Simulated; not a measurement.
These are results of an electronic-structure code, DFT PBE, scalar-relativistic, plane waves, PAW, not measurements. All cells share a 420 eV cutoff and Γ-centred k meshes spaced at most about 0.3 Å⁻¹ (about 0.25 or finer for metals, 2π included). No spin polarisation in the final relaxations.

Temperature and zero-point effects are left out. All come from trial cells, and lower structures may exist.

Question: These unrelaxed guesses for LuHfO2 are each relaxed within their symmetry. Order them by the energy at which they end, lowest first.
A.

```xyz
4
Lattice="3.1302 0.0000 0.0000 -1.5651 2.7109 0.0000 0.0000 0.0000 5.8482" Properties=species:S:1:pos:R:3 pbc="T T T"
Lu    0.0000    0.0000    0.0000
Hf    0.0000    0.0000    2.9241
O     0.0000    1.8072    1.4328
O     1.5651    0.9036    4.4154
```

B.

```xyz
4
Lattice="3.3513 0.0000 0.0000 0.0000 3.3513 0.0000 0.0000 0.0000 4.7352" Properties=species:S:1:pos:R:3 pbc="T T T"
Lu    0.0000    0.0000    0.0000
Hf    1.6757    1.6757    2.3676
O     0.0000    0.0000    2.3676
O     1.6757    1.6757    0.0000
```

C.

```xyz
4
Lattice="1.5745 0.9090 6.2271 -1.5745 0.9090 6.2271 0.0000 -1.8181 6.2271" Properties=species:S:1:pos:R:3 pbc="T T T"
Lu    0.0000    0.0000    9.3407
Hf    0.0000    0.0000    0.0000
O     0.0000    0.0000    5.1187
O     0.0000    0.0000   13.5627
```

D.

```xyz
8
Lattice="4.2665 0.0000 0.0000 -2.1332 3.6949 0.0000 0.0000 0.0000 8.6145" Properties=species:S:1:pos:R:3 pbc="T T T"
Lu    0.0000    2.4632    0.4279
Lu    2.1332    1.2316    4.7352
Hf    0.0000    0.0000    0.5346
Hf    0.0000    0.0000    4.8418
O     0.0000    2.4632    6.0113
O     2.1332    1.2316    1.7041
O     0.0000    0.0000    3.0050
O     0.0000    0.0000    7.3123
```

Answer: D (ends in P6_3mc, 0 meV/atom), C (ends in R-3m, 134 meV/atom), B (ends in P4/mmm, 159 meV/atom), A (ends in P-3m1, 244 meV/atom).

These runs have no spin–orbit coupling, which can matter for Hf. In R-3m, P4/mmm, P-3m1 an odd number of electrons in the primitive cell allows no gap without spin; a larger cell or a magnetic state could open one. Cells relaxed within their symmetry can be saddle points. Some types were kept out of the candidates beforehand, so the set may lack a known form.

Run times: 4 of the runs behind this (PBE cell relaxation; inputs of 4 to 8 atoms) needed 2 to 9.4 min of wall time each, on one thread of Intel Xeon at 2.6 GHz (Ice Lake). Launch command: `dft run input.yaml --threads 1 --pin off --max-ram 2560MiB --backend cpu --events-out ev --progress --plain --runs-dir out`. The hosts were shared, and the program was a development build.
